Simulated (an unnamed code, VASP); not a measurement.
# InP (InP(110)) in two plane-wave programs

One calculation is typed for both programs; each brings its own data sets and cutoff. How far apart do they land? The structure shown is the end of the VASP relaxation below.

Main program and level: unnamed code; plane waves, with VASP 6.6.1 beside it; single point at PBE and band structure at PBE.

### 1. The starting structure

The cell holds 18 atoms: 9 In and 9 P. Cell: a = 4.242 Å, b = 5.999 Å, c = 32.967 Å, α = 90.0°, β = 90.0°, γ = 90.0°. It derives from InP. As first built, before any earlier steps moved the atoms (in the runner's words): 9 layers, cut at this functional's lattice. Vacuum lies along c.

### 2. VASP: relaxation, PBE

This run makes the geometry at which the two programs are then compared.

Lines of VASP's logs that name or quote its potential files are left out.

File INCAR:

```
SYSTEM = InP
PREC = Normal
ENCUT = 320
EDIFF = 1E-05
NELM = 120
ISMEAR = 0
SIGMA = 0.03
LREAL = Auto
ALGO = Fast
GGA = PE
NBANDS = 54
LORBIT = 11
LWAVE = .FALSE.
LCHARG = .FALSE.
KPAR = 2
NCORE = 2
IBRION = 2
NSW = 60
ISIF = 2
EDIFFG = -0.03
POTIM = 0.4
MAXMIX = 40
IDIPOL = 3
LDIPOL = .TRUE.
DIPOL = 0.5 0.5 0.5
```

File POSCAR:

```
InP
1.0
    4.2417834439      0.0000000000      0.0000000000
    0.0000000000      5.9987876750      0.0000000000
    0.0000000000      0.0000000000     32.9671337756
In P
9 9
Direct
    0.0000000000      0.0000000000      0.2426659200
    0.5000000000      0.5000000000      0.3069994400
    0.0000000000      0.0000000000      0.3713329600
    0.5000000000      0.5000000000      0.4356664800
    0.0000000000      0.0000000000      0.5000000000
    0.5000000000      0.5000000000      0.5643335200
    0.0000000000      0.0000000000      0.6286670400
    0.5000000000      0.5000000000      0.6930005600
    0.0000000000      0.0000000000      0.7573340800
    0.0000000000      0.7500000000      0.3069994400
    0.5000000000      0.2500000000      0.2426659200
    0.0000000000      0.7500000000      0.4356664800
    0.5000000000      0.2500000000      0.3713329600
    0.0000000000      0.7500000000      0.5643335200
    0.5000000000      0.2500000000      0.5000000000
    0.0000000000      0.7500000000      0.6930005600
    0.5000000000      0.2500000000      0.6286670400
    0.5000000000      0.2500000000      0.7573340800
```

File KPOINTS:

```
Automatic mesh
0
Gamma
6 4 1
0 0 0
```

PAW data sets: In and P (PBE family, release 64).

Started as:

```bash
mpirun -np 4 vasp_std
```

Numbers of over 12 decimals in the logs are rounded to 6 here.

The program printed:

```text
[banner, memory and clock lines left out]
running    4 mpi-ranks, on    1 nodes
 distrk:  each k-point on    2 cores,    2 groups
 distr:  one band on    2 cores,    1 groups

 POSCAR found type information on POSCAR InP
 POSCAR found :  2 types and      18 ions
 LDA part: xc-table for (Slater+PW92), standard interpolation
 POSCAR, INCAR and KPOINTS ok, starting setup
 FFT: planning ... GRIDC
 FFT: planning ... GRID_SOFT
 FFT: planning ... GRID
 WAVECAR not read
 entering main loop
       N       E                     dE             d eps       ncg     rms          rms(c)
DAV:   1     0.303250119441E+03    0.30325E+03   -0.17808E+04  1296   0.673E+02
DAV:   2    -0.354490797202E+02   -0.33870E+03   -0.32673E+03  1722   0.146E+02
DAV:   3    -0.748362816707E+02   -0.39387E+02   -0.38901E+02  1566   0.514E+01
DAV:   4    -0.766000476242E+02   -0.17638E+01   -0.17557E+01  1792   0.126E+01
DAV:   5    -0.766631239516E+02   -0.63076E-01   -0.63045E-01  1744   0.224E+00    0.159E+01
RMM:   6    -0.725033343247E+02    0.41598E+01   -0.63617E+00  1296   0.517E+00    0.901E+00
RMM:   7    -0.722167176389E+02    0.28662E+00   -0.62900E+00  1296   0.494E+00    0.303E+00
RMM:   8    -0.720825144964E+02    0.13420E+00   -0.11213E+00  1296   0.270E+00    0.834E-01
RMM:   9    -0.720575938752E+02    0.24921E-01   -0.86854E-02  1333   0.992E-01    0.428E-01
RMM:  10    -0.720618723684E+02   -0.42785E-02   -0.34675E-02  1520   0.479E-01    0.362E-01
RMM:  11    -0.720636139113E+02   -0.17415E-02   -0.14738E-02  1296   0.298E-01    0.212E-01
RMM:  12    -0.720628285388E+02    0.78537E-03   -0.17744E-03  1317   0.139E-01    0.967E-02
RMM:  13    -0.720629167298E+02   -0.88191E-04   -0.50953E-04  1453   0.665E-02    0.835E-02
RMM:  14    -0.720629380370E+02   -0.21307E-04   -0.71627E-05  1198   0.254E-02    0.849E-02
RMM:  15    -0.720629403708E+02   -0.23338E-05   -0.13795E-05   872   0.116E-02
   1 F= -.72062940E+02 E0= -.72062940E+02  d E =-.720629E+02
[... from here on, the cycles between the ionic steps are left out ...]
   2 F= -.72352027E+02 E0= -.72352027E+02  d E =-.289086E+00
  17 F= -.73267761E+02 E0= -.73267761E+02  d E =-.148413E-02
  18 F= -.73268616E+02 E0= -.73268616E+02  d E =-.233883E-02
  19 F= -.73269603E+02 E0= -.73269603E+02  d E =-.987652E-03
  20 F= -.73269863E+02 E0= -.73269863E+02  d E =-.124701E-02
  21 F= -.73270520E+02 E0= -.73270520E+02  d E =-.657269E-03
  22 F= -.73270591E+02 E0= -.73270591E+02  d E =-.728276E-03
  23 F= -.73270610E+02 E0= -.73270610E+02  d E =-.747803E-03
  24 F= -.73270619E+02 E0= -.73270619E+02  d E =-.756634E-03
  25 F= -.73270630E+02 E0= -.73270630E+02  d E =-.767501E-03
  26 F= -.73271438E+02 E0= -.73271438E+02  d E =-.807897E-03
  27 F= -.73270872E+02 E0= -.73270872E+02  d E =-.241795E-03
  28 F= -.73271814E+02 E0= -.73271814E+02  d E =-.118336E-02
 curvature:  -6.26 expect dE=-0.288E-02 dE for cont linesearch -0.265E-04
 trial: gam= 1.31729 g(F)=  0.460E-03 g(S)=  0.000E+00 ort =-0.638E-04 (trialstep = 0.181E+01)
 search vector abs. value=  0.196E-02
 bond charge predicted
       N       E                     dE             d eps       ncg     rms          rms(c)
DAV:   1    -0.732717351376E+02    0.73798E-04   -0.62429E-02  1320   0.701E-01    0.994E-02
RMM:   2    -0.732719983013E+02   -0.26316E-03   -0.35648E-03  1296   0.206E-01    0.545E-02
RMM:   3    -0.732720505333E+02   -0.52232E-04   -0.62712E-04  1302   0.943E-02    0.383E-02
RMM:   4    -0.732720706648E+02   -0.20132E-04   -0.19460E-04  1420   0.482E-02    0.318E-02
RMM:   5    -0.732720783739E+02   -0.77091E-05   -0.43313E-05  1069   0.206E-02
  29 F= -.73272078E+02 E0= -.73272078E+02  d E =-.264847E-03
 trial-energy change:   -0.000265  1 .order   -0.000285   -0.000678    0.000108
 step:   1.5580(harm=  1.5580)  dis= 0.00447  next Energy=   -73.272106 (dE=-0.293E-03)
 reached required accuracy - stopping structural energy minimisation
```

Parts of OUTCAR (step 2):

```text
ion  position               nearest neighbor table
   1  0.000  0.000  0.243-  11 2.60  11 2.60  10 2.60
   2  0.500  0.500  0.307-  10 2.60  10 2.60  13 2.60  11 2.60
   3  0.000  0.000  0.371-  13 2.60  13 2.60  10 2.60  12 2.60
   4  0.500  0.500  0.436-  12 2.60  12 2.60  15 2.60  13 2.60
   5  0.000  0.000  0.500-  15 2.60  15 2.60  12 2.60  14 2.60
   6  0.500  0.500  0.564-  14 2.60  14 2.60  15 2.60  17 2.60
   7  0.000  0.000  0.629-  17 2.60  17 2.60  16 2.60  14 2.60
   8  0.500  0.500  0.693-  16 2.60  16 2.60  18 2.60  17 2.60
   9  0.000  0.000  0.757-  18 2.60  18 2.60  16 2.60
  10  0.000  0.750  0.307-   2 2.60   2 2.60   3 2.60   1 2.60
  11  0.500  0.250  0.243-   1 2.60   1 2.60   2 2.60
  12  0.000  0.750  0.436-   4 2.60   4 2.60   5 2.60   3 2.60
  13  0.500  0.250  0.371-   3 2.60   3 2.60   2 2.60   4 2.60
  14  0.000  0.750  0.564-   6 2.60   6 2.60   5 2.60   7 2.60
  15  0.500  0.250  0.500-   5 2.60   5 2.60   6 2.60   4 2.60
  16  0.000  0.750  0.693-   8 2.60   8 2.60   9 2.60   7 2.60
  17  0.500  0.250  0.629-   7 2.60   7 2.60   8 2.60   6 2.60
  18  0.500  0.250  0.757-   9 2.60   9 2.60   8 2.60

  LATTYP: Found a simple orthorhombic cell.
 ALAT       =     4.2417834439
 B/A-ratio  =     1.4142135624
 C/A-ratio  =     7.7719983143

 Subroutine GETGRP returns: Found  4 space group operations
 (whereof  4 operations were pure point group operations)

The static configuration has the point symmetry C_2v.

 Found     12 irreducible k-points:

   k-points           NKPTS =     12   k-points in BZ     NKDIM =     12   number of bands    NBANDS=     54

   dimension x,y,z NGX =    20 NGY =   28 NGZ =  144
   dimension x,y,z NGXF=    40 NGYF=   56 NGZF=  288

   ENCUT  =  320.0 eV  23.52 Ry    4.85 a.u.   6.19  8.75 48.09*2*pi/ulx,y,z

   NELECT =      72.0000    total number of electrons

 k-points in reciprocal lattice and weights: Automatic mesh
   0.00000000  0.00000000  0.00000000       0.042
   0.16666667  0.00000000  0.00000000       0.083
   0.33333333  0.00000000  0.00000000       0.083
   0.50000000  0.00000000  0.00000000       0.042
   0.00000000  0.25000000  0.00000000       0.083
   0.16666667  0.25000000  0.00000000       0.167
   0.33333333  0.25000000  0.00000000       0.167
   0.50000000  0.25000000  0.00000000       0.083
   0.00000000  0.50000000  0.00000000       0.042
   0.16666667  0.50000000  0.00000000       0.083
   0.33333333  0.50000000  0.00000000       0.083
   0.50000000  0.50000000  0.00000000       0.042

 dipolmoment           0.000000      0.000000      0.000000 electrons x Angstroem

 average (electrostatic) potential at core
       1 -42.5482       2 -42.3096       3 -42.3447       4 -42.3347       5 -42.3316
       6 -42.3347       7 -42.3447       8 -42.3096       9 -42.5482      10 -88.1826
      11 -87.8906      12 -88.1377      13 -88.1091      14 -88.1377      15 -88.1308
      16 -88.1826      17 -88.1091      18 -87.8906

 E-fermi :  -0.1713

 k-point     1 :       0.0000    0.0000    0.0000
  band No.  band energies     occupation
    ...
     32      -0.5632      2.00000
     33      -0.4888      2.00000
     34      -0.4644      2.00000
     35      -0.3940      2.00000
     36      -0.3166      2.00000
     37       0.4825      0.00000
     38       1.1049      0.00000
     39       1.5704      0.00000
     40       1.6482      0.00000
     41       1.7872      0.00000
    ...

 k-point     2 :       0.1667    0.0000    0.0000
  band No.  band energies     occupation
    ...
     32      -1.2267      2.00000
     33      -0.9847      2.00000
     34      -0.9396      2.00000
     35      -0.7255      2.00000
     36      -0.5587      2.00000
     37       1.4217      0.00000
     38       1.7883      0.00000
     39       1.8730      0.00000
     40       2.1702      0.00000
     41       2.3070      0.00000
    ...

 k-point     3 :       0.3333    0.0000    0.0000
  band No.  band energies     occupation
    ...
     32      -1.6788      2.00000
     33      -1.5540      2.00000
     34      -1.3039      2.00000
     35      -1.0243      2.00000
     36      -0.7937      2.00000
     37       1.4004      0.00000
     38       1.4844      0.00000
     39       2.0408      0.00000
     40       2.0856      0.00000
     41       2.1969      0.00000
    ...

  Total       -1.7799850     -0.8412965     -0.3754674      0.0000000      0.0000000      0.0000000
  in kB       -3.3996463     -1.6068173     -0.7171164      0.0000000      0.0000000      0.0000000
  external PRESSURE =      -1.9078600 kB  Pullay stress =       0.0000000 kB

  energy-cutoff  :      320.00
  volume of cell :      838.87
      direct lattice vectors                 reciprocal lattice vectors
     4.241783444  0.000000000  0.000000000     0.235749895  0.000000000  0.000000000
     0.000000000  5.998787675  0.000000000     0.000000000  0.166700349  0.000000000
     0.000000000  0.000000000 32.967133776     0.000000000  0.000000000  0.030333241

 POSITION                                       TOTAL-FORCE (eV/Angst)
 -----------------------------------------------------------------------------------
      0.00000      0.34910      8.43852        -0.000000      0.007804      0.007456
      2.12089      2.92203     10.01061        -0.000000     -0.010405      0.006802
      0.00000      5.94074     12.26776        -0.000000     -0.006695      0.000456
      2.12089      2.92647     14.34368         0.000000      0.013281     -0.015012
      4.24178      5.94274     16.48357        -0.000000     -0.019978      0.000000
      2.12089      2.92647     18.62345         0.000000      0.013281      0.015012
      0.00000      5.94074     20.69938        -0.000000     -0.006695     -0.000456
      2.12089      2.92203     22.95652        -0.000000     -0.010405     -0.006802
      0.00000      0.34910     24.52862        -0.000000      0.007804     -0.007456
      0.00000      4.42433     10.13459         0.000000     -0.010153      0.007611
      2.12089      1.60502      7.75898        -0.000000      0.012283     -0.025090
      4.24178      4.43046     14.37117        -0.000000      0.003532     -0.000019
      2.12089      1.45419     12.19904         0.000000     -0.006352      0.000387
      4.24178      4.43046     18.59597        -0.000000      0.003532      0.000019
      2.12089      1.44137     16.48357        -0.000000      0.013390      0.000000
      0.00000      4.42433     22.83255        -0.000000     -0.010153     -0.007611
      2.12089      1.45419     20.76809         0.000000     -0.006352     -0.000387
      2.12089      1.60502     25.20816        -0.000000      0.012283      0.025090
 -----------------------------------------------------------------------------------
    total drift:                                0.000000      0.006002     -0.000002

  FREE ENERGIE OF THE ION-ELECTRON SYSTEM (eV)
  ---------------------------------------------------
  free  energy   TOTEN  =       -73.2720783739 eV

  energy  without entropy=      -73.2720783739  energy(sigma->0) =      -73.27207837

 reached required accuracy - stopping structural energy minimisation

 vacuum level on the upper side and lower side of the slab         4.745         4.745

 total charge
# of ion       s       p       d       tot
------------------------------------------
    1        1.254   1.186   0.170   2.610
    2        1.178   1.342   0.211   2.731
    3        1.180   1.350   0.210   2.740
    4        1.179   1.348   0.212   2.739
    5        1.180   1.359   0.214   2.753
    6        1.179   1.348   0.212   2.739
    7        1.180   1.350   0.210   2.740
    8        1.178   1.342   0.211   2.731
    9        1.254   1.186   0.170   2.610
   10        1.042   1.458   0.000   2.500
   11        1.084   1.375   0.000   2.459
   12        1.039   1.461   0.000   2.500
   13        1.041   1.453   0.000   2.494
   14        1.039   1.461   0.000   2.500
   15        1.039   1.460   0.000   2.499
   16        1.042   1.458   0.000   2.500
   17        1.041   1.453   0.000   2.494
   18        1.084   1.375   0.000   2.459
--------------------------------------------------
tot         20.213  24.766   1.819  46.798

[... 3 further parts left out ...]
```

CONTCAR:

```
InP
   1.00000000000000
     4.2417834439000002    0.0000000000000000    0.0000000000000000
     0.0000000000000000    5.9987876750000000    0.0000000000000000
     0.0000000000000000    0.0000000000000000   32.9671337755999971
  In              P
     9     9
Direct
     0.0000000000000000    0.0581952317483478    0.2559675901570971
     0.5000000000000000    0.4871026643019215    0.3036543447439263
     0.0000000000000000    0.9903240627970261    0.3721208258973702
     0.5000000000000000    0.4878438297844783    0.4350903788809539
     1.0000000000000000    0.9906566124185173    0.5000000000000000
     0.5000000000000000    0.4878438297844783    0.5649096211190459
     0.0000000000000000    0.9903240627970261    0.6278791741026298
     0.5000000000000000    0.4871026643019215    0.6963456552560737
     0.0000000000000000    0.0581952317483478    0.7440324098429030
     0.0000000000000000    0.7375367198163005    0.3074148473402127
     0.5000000000000000    0.2675581080012626    0.2353548805498805
     1.0000000000000000    0.7385592013274506    0.4359240414522770
     0.5000000000000000    0.2424136874780385    0.3700365092628930
     1.0000000000000000    0.7385592013274506    0.5640759585477229
     0.5000000000000000    0.2402763770718308    0.5000000000000000
     0.0000000000000000    0.7375367198163005    0.6925851526597875
     0.5000000000000000    0.2424136874780385    0.6299634907371071
     0.5000000000000000    0.2675581080012626    0.7646451194501197
```

The data set In keeps the semicore shell frozen, which is cheaper and a little less accurate. The run keeps the 4 symmetry operations of its start, so it cannot find a distortion of lower symmetry.

(Continued in part 2 of 3.)

[Lines on the potential files, build, host, timing and source positions are cut from VASP's logs without a mark.]

[Logs are printed without paths, hosts, clocks, repeated set-up lines and the standing remarks that a program may print on its own settings, such as how far it seeks lower states.]

[Hosts, paths, dates, database ids (printed as entryN), source tags and the programs' standing remarks are cut or masked in the printed files.]
